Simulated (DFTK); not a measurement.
# ZrB (Pmm2) in DFTK: reference runs

Reference runs on ZrB: the cell as given and a disturbed copy.

All numbers are computed with DFTK 0.8.2; they aren't measurements. Logs are shortened: lines on timing, memory, paths and dates and some standing lists are left out, and cuts for length are marked.

## Step 1: The structure

It takes space group Pmm2 (No. 25, orthorhombic). The conventional cell has a = 3.306 Å, b = 3.355 Å, c = 2.943 Å, α = 90.00°, β = 90.00°, γ = 90.00°. Zr (site symmetry mm2) is surrounded by 8 B at 2.60 to 2.99 Å and 2 Zr at 2.94 Å. Around B (site symmetry mm2) lie 8 Zr at 2.60 to 2.99 Å and 2 B at 2.94 Å.

The cell was built by a generator and needn't be a form met in nature.

## Step 2: Single point, PBE

File run.jl:

```julia
using DFTK
using PseudoPotentialData
using Unitful, UnitfulAtomic
using LinearAlgebra, Printf
include("save.jl")
disable_threading()

# lattice vectors are the columns
lattice = austrip(1u"Å") * [    3.30628789            0.0            0.0;
                      0.0     3.35484189            0.0;
                      0.0            0.0     2.94334259]
symbols   = [:Zr, :B]
positions = [[0.0, 0.5, 0.14302014],
             [0.5, 0.0, 0.76846692]]
pseudopotentials = PseudoFamily("dojo.nc.sr.pbe.v0_4_1.standard.upf")
elements = Dict(s => ElementPsp(s, pseudopotentials) for s in unique(symbols))
atoms    = [elements[s] for s in symbols]

build_model(lattice, positions; symmetries=true) =
    model_DFT(lattice, atoms, positions;
              functionals=PBE(),
              temperature=austrip(0.05u"eV"),
              smearing=Smearing.FermiDirac(),
              symmetries)
Ecut  = 38.0  # hartree
kgrid = [8, 8, 9]
tol   = 1e-6
to_GPa = ustrip(uconvert(u"GPa", 1u"hartree/bohr^3"))

model = build_model(lattice, positions)
basis = PlaneWaveBasis(model; Ecut, kgrid)
display(basis)
scfres = self_consistent_field(basis;
                               tol,
                               nbandsalg=AdaptiveBands(model; n_bands_converge=12))
display(scfres.energies)
@printf "Fermi level: %.6f eV\n" ustrip(auconvert(u"eV", something(scfres.εF, NaN)))
forces = compute_forces_cart(scfres)
println("Forces (eV/Å)")
for (s, f) in zip(symbols, forces)
    @printf "%-3s %12.6f %12.6f %12.6f\n" s ustrip.(auconvert.(u"eV/Å", f))...
end
stress = compute_stresses_cart(scfres)
println("Stress (GPa)")
display(round.(stress * to_GPa; digits=4))
println("Levels at the first k-point (eV): ", round.(ustrip.(auconvert.(u"eV", scfres.eigenvalues[1][1:scfres.n_bands_converge])); digits=4))
save_scf!(scfres; forces, stress)
```

Potentials or basis: dojo.nc.sr.pbe.v0_4_1.standard.upf (PBE).

On the command line:

```console
$ julia --threads=1 run.jl  # save.jl only writes the numbers to a file and isn't shown; printed stress counts tension as positive; times include loading and compiling
```

The log of the run:

```text
PlaneWaveBasis discretization:

    Ecut                 : 38.0 Ha
    fft_size             : (40, 40, 36), 57600 total points
    kgrid                : MonkhorstPack([8, 8, 9])
    num.   red. kpoints  : 576
    num. irred. kpoints  : 225

    Discretized Model(gga_x_pbe+gga_c_pbe, 3D):
        lattice (in Bohr)    : [6.24798   , 0         , 0         ]
                               [0         , 6.33973   , 0         ]
                               [0         , 0         , 5.56211   ]
        unit cell volume     : 220.32 Bohr³

        atoms                : BZr
        pseudopot. family    : PseudoFamily("dojo.nc.sr.pbe.v0_4_1.standard.upf")

        num. electrons       : 15
        spin polarization    : none
        temperature          : 0.0018375 Ha
        smearing             : DFTK.Smearing.FermiDirac()

        terms                : Kinetic()
                               AtomicLocal()
                               AtomicNonlocal()
                               Ewald(nothing)
                               PspCorrection()
                               Hartree()
                               Xc(gga_x_pbe, gga_c_pbe)
                               Entropy()
n     Energy            log10(ΔE)   log10(Δρ)   Diag   Δtime
---   ---------------   ---------   ---------   ----   ------
  1   -53.46632651188                   -0.80    4.5    17.8s
  2   -53.53946665839       -1.14       -1.29    2.0    10.4s
  3   -53.54342956778       -2.40       -1.78    3.0    13.1s
  4   -53.54354133575       -3.95       -2.35    1.5    8.35s
  5   -53.54355895448       -4.75       -3.04    2.2    10.7s
  6   -53.54355960843       -6.18       -3.60    2.5    12.1s
  7   -53.54355965646       -7.32       -4.19    2.3    10.2s
  8   -53.54355965788       -8.85       -4.75    2.1    11.1s
  9   -53.54355965829       -9.39       -5.55    2.2    10.7s
 10   -53.54355965830      -11.07       -5.98    2.8    11.7s
 11   -53.54355965830      -12.47       -6.58    2.0    9.88s
Energy breakdown (in Ha):
    Kinetic             16.0618967
    AtomicLocal         -32.6532439
    AtomicNonlocal      5.4079613
    Ewald               -40.5001097
    PspCorrection       1.5105787
    Hartree             7.7573754
    Xc                  -11.1274444
    Entropy             -0.0005738

    total               -53.543559658296
Fermi level: 9.121544 eV
Forces (eV/Å)
Zr      0.000000    -0.000000     0.206170
B      -0.000000     0.000000    -0.206207
Stress (GPa)
3×3 StaticArraysCore.SMatrix{3, 3, Float64, 9} with indices SOneTo(3)×SOneTo(3):
 16.1573   0.0      0.0
  0.0     15.2119   0.0
  0.0      0.0     16.9491
Levels at the first k-point (eV): [-39.6975, -17.5685, -17.5538, -17.1492, 0.3099, 7.4439, 7.7876, 10.5955, 10.793, 12.3436, 13.6861, 13.7099]
```

Run time: 4.1 min. Hardware: 1 thread of Intel Xeon 6975P-C (Granite Rapids), shared host; peak memory 2.8 GiB.

What came out:

- Free energy: -1456.9945 eV
- Pressure: -16.1 GPa
- Largest force: 0.206 eV/Å
- Band gap on the k mesh: none (metal or under the smearing width)

Forces in eV/Å, atoms in the order of the input:
```
Zr   0.000  0.000  0.206
B    0.000  0.000 -0.206
```

Stress tensor (GPa, compression positive):
```
-16.16   0.00   0.00
  0.00 -15.21   0.00
  0.00   0.00 -16.95
```

Caveat: so large a pressure means that the cell lies far from this level's equilibrium, or that cutoff or potentials fall short.

## Step 3: Single point, PBE (atoms moved at random, drawn with an rms of 0.05 Å)

run.jl: that of step 2 with these lines changed.

```diff
@@ -12,4 +12,4 @@
 symbols   = [:Zr, :B]
-positions = [[0.0, 0.5, 0.14302014],
-             [0.5, 0.0, 0.76846692]]
+positions = [[0.022771, 0.480807, 0.152073],
+             [0.498985, 0.000795, 0.780122]]
 pseudopotentials = PseudoFamily("dojo.nc.sr.pbe.v0_4_1.standard.upf")
```

Potentials or basis: dojo.nc.sr.pbe.v0_4_1.standard.upf (PBE).

On the command line:

```console
$ julia --threads=1 run.jl  # save.jl only writes the numbers to a file and isn't shown; printed stress counts tension as positive; times include loading and compiling
```

The log of the run:

```text
PlaneWaveBasis discretization:

    Ecut                 : 38.0 Ha
    fft_size             : (40, 40, 36), 57600 total points
    kgrid                : MonkhorstPack([8, 8, 9])
    num.   red. kpoints  : 576
    num. irred. kpoints  : 576

    Discretized Model(gga_x_pbe+gga_c_pbe, 3D):
        lattice (in Bohr)    : [6.24798   , 0         , 0         ]
                               [0         , 6.33973   , 0         ]
                               [0         , 0         , 5.56211   ]
        unit cell volume     : 220.32 Bohr³

        atoms                : BZr
        pseudopot. family    : PseudoFamily("dojo.nc.sr.pbe.v0_4_1.standard.upf")

        num. electrons       : 15
        spin polarization    : none
        temperature          : 0.0018375 Ha
        smearing             : DFTK.Smearing.FermiDirac()

        terms                : Kinetic()
                               AtomicLocal()
                               AtomicNonlocal()
                               Ewald(nothing)
                               PspCorrection()
                               Hartree()
                               Xc(gga_x_pbe, gga_c_pbe)
                               Entropy()
n     Energy            log10(ΔE)   log10(Δρ)   Diag   Δtime
---   ---------------   ---------   ---------   ----   ------
  1   -53.46470708695                   -0.80    4.1    35.6s
  2   -53.53889837781       -1.13       -1.29    2.0    24.8s
  3   -53.54290802831       -2.40       -1.78    3.0    29.2s
  4   -53.54302474199       -3.93       -2.35    1.5    21.6s
  5   -53.54304226475       -4.76       -3.03    2.2    25.5s
  6   -53.54304291280       -6.19       -3.59    2.4    27.8s
  7   -53.54304296220       -7.31       -4.17    2.3    26.0s
  8   -53.54304296372       -8.82       -4.74    2.2    25.6s
  9   -53.54304296413       -9.39       -5.52    2.2    27.4s
 10   -53.54304296414      -10.97       -5.96    2.7    28.8s
 11   -53.54304296414      -12.25       -6.57    2.0    24.6s
Energy breakdown (in Ha):
    Kinetic             16.0699550
    AtomicLocal         -32.6999948
    AtomicNonlocal      5.4081203
    Ewald               -40.4794319
    PspCorrection       1.5105787
    Hartree             7.7779890
    Xc                  -11.1296514
    Entropy             -0.0006079

    total               -53.543042964138
Fermi level: 9.117321 eV
Forces (eV/Å)
Zr     -0.159135     0.183318     0.228882
B       0.159144    -0.183326    -0.228920
Stress (GPa)
3×3 StaticArraysCore.SMatrix{3, 3, Float64, 9} with indices SOneTo(3)×SOneTo(3):
 15.8464   0.2876   0.0727
  0.2876  14.6468  -0.1544
  0.0727  -0.1544  16.293
Levels at the first k-point (eV): [-39.6916, -17.5641, -17.5505, -17.1458, 0.3138, 7.4237, 7.729, 10.58, 10.8338, 12.412, 13.5573, 13.7498]
```

It took 10 min on 1 thread of Intel Xeon 6975P-C (Granite Rapids), shared host; peak memory 4.8 GiB.

What came out:

```
Free energy            : -1456.9804 eV
Pressure               : -15.6 GPa
Largest force          : 0.334 eV/Å
Band gap on the k mesh : none (metal or under the smearing width)
```

Forces in eV/Å, atoms in the order of the input:
```
Zr  -0.159  0.183  0.229
B    0.159 -0.183 -0.229
```
